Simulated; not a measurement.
SrTe (h-MgO type) under strain

SrTe, h-MgO type, relaxed with r2SCAN in a plane-wave code. It is hexagonal, P6_3/mmc (No. 194); conventional cell a = 5.677 Å, c = 6.642 Å, 46.35 Å³ an atom. Sr has 5 Te at 3.28–3.32 Å; Te has 5 Sr at 3.28–3.32 Å.

The axes x, y and z are those of this cell:
```xyz
4
Lattice="5.6769 0.0000 0.0000 -2.8385 4.9164 0.0000 0.0000 0.0000 6.6421" Properties=species:S:1:pos:R:3 pbc="T T T"
Sr    0.0000    3.2776    1.6605
Sr    2.8385    1.6388    4.9816
Te    2.8385    1.6388    1.6605
Te    0.0000    3.2776    4.9816
```

Unstrained: The PBE gap is indirect, 2.154 eV (Γ to K), below the direct gap of 2.284 eV at Γ. The r2SCAN gap is indirect, 2.539 eV (Γ to K), below the direct gap of 2.731 eV at Γ. Meshes: PBE 6×6×4, r2SCAN 6×6×4. Strains are changes of length per length. After each strain the atoms were relaxed again with r2SCAN within the symmetry that the strain leaves, so tilts or polar shifts that break it weren't tested; points keep the names that they have in the unstrained zone. The calculation is spin-unpolarised, and the structure need not be a phase that has been made.

Changes of the least gap in eV (an overlap counts as a negative gap):
```csv
strain,volume change (%),space group,PBE,r2SCAN,"energy rise, r2SCAN (meV/atom)"
"epitaxial +1.33 % in the xy plane, free normal strain -0.28 %",+2.4,P6_3/mmc,+0.045,+0.048,3.1
```

Epitaxial +1.33 % in the xy plane, free normal strain -0.28 %. r2SCAN: the gap goes from 2.539 to 2.587 eV (+0.048 eV). Stress change with r2SCAN, compression positive: xx -0.79, yy -0.79, zz -0.03 GPa.

No spin-orbit coupling is included; it can move band edges with weight on the heavy atoms by tenths of an eV.

Time and hardware: 3 timed runs behind this (inputs of 4 atoms) needed 10 to 87 s of wall time each, on 2 to 4 threads (processor not recorded). Of these: PBE single point, 10 s on 4 threads; r2SCAN single point, 22 s on 4 threads. This isn't a like-for-like benchmark. The program was a development build.
